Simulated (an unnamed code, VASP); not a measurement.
# CuO: VASP beside the unnamed code

INCAR

```
PREC = Accurate
ENCUT = 520
EDIFF = 1E-6
ISMEAR = -1
SIGMA = 0.05
LREAL = False
LASPH = True
NELM = 80
ALGO = Normal
ISIF = 2
LWAVE = False
LCHARG = False
GGA = B5
ALDAX = 1.0
AGGAX = 1.0
AGGAC = 1.0
ALDAC = 0.0
NBANDS = 16
```

File KPOINTS:

```
Automatic mesh
0
Gamma
  10 10 10
```

Contents of POSCAR:

```
CuO
1.0
    0.0000000000      2.3578779885      2.3578779885
    2.3578779885      0.0000000000      2.3578779885
    2.3578779885      2.3578779885      0.0000000000
Cu O
1 1
Direct
    0.0000000000      0.0000000000      0.0000000000
    0.2500000000      0.2500000000      0.2500000000
```

The input input.yaml:

```yaml
crystal:
  lattice:
    - [0.0, 2.3578779885, 2.3578779885]
    - [2.3578779885, 0.0, 2.3578779885]
    - [2.3578779885, 2.3578779885, 0.0]
  atoms:
    - { symbol: Cu, position: [0.0, 0.0, 0.0] }
    - { symbol: O, position: [0.25, 0.25, 0.25] }
hamiltonian:
  xc: blyp
  pseudopotentials: { kind: paw }
kpoints:
  mp_grid: { grid: [10, 10, 10] }
scf:
  occupations: { method: fermi_dirac, width: 0.05 }
output:
  forces: true
  stress: true
  eigenvalues: true
```

Measurements of this composition are mostly on another form, of space group No. 15.

Alike in both runs: task single point; functional BLYP; k mesh 10 × 10 × 10; occupations fermi-dirac, width 0.05 eV; no spin polarisation.

|  | VASP | unnamed code |
| --- | --- | --- |
| version | VASP 6.6.1 | unnamed code |
| potentials or method | VASP PAW PBE potentials, release 64 (Cu, O) | unnamed-code PAW |
| plane-wave cutoff (eV) | 520 | 420 |
| valence electrons in the cell | 17 | 25 |

The unnamed code gave:

```
gap on the k mesh at the Fermi level (eV) : none
pressure (GPa)                            : -8.7
```

Problem. Estimate VASP's values.

Solution. gap on the k mesh at the Fermi level (eV): none; pressure (GPa): -8.3.

A gap of «none» marks a metal or a gap that the smearing closes. With one functional, cell and mesh, what is left measures potentials, basis and numerics. The two sets of potentials don't hold the same shells in valence.

Caveats: an odd number of electrons without spin polarisation forces a metal; a magnetic or distorted state may lie lower; the run has no spin polarisation; semilocal functionals often make such compounds metallic where correlation or magnetic order opens a gap, which also shifts bond lengths; the PAW data sets were made with another functional, which shifts forces and pressure a little (VASP); the pressure holds a Pulay correction of +0.7 GPa for the finite cutoff (unnamed code); the PAW data sets come from PBE, with cores solved anew for the run's functional, which leaves a small shift of forces and pressure (unnamed code).

Time and hardware:

- unnamed code: 1.3 s of wall time on 2 threads of an Arm Neoverse V1, started by `dft run input.yaml --threads 2 --pin off --max-ram 5632MiB --backend cpu --events-out ev --progress --plain --runs-dir out`.

Each run was timed once on a host shared with other jobs, which can slow it. A run may also have computed things that aren't shown. The unnamed code was a development build.
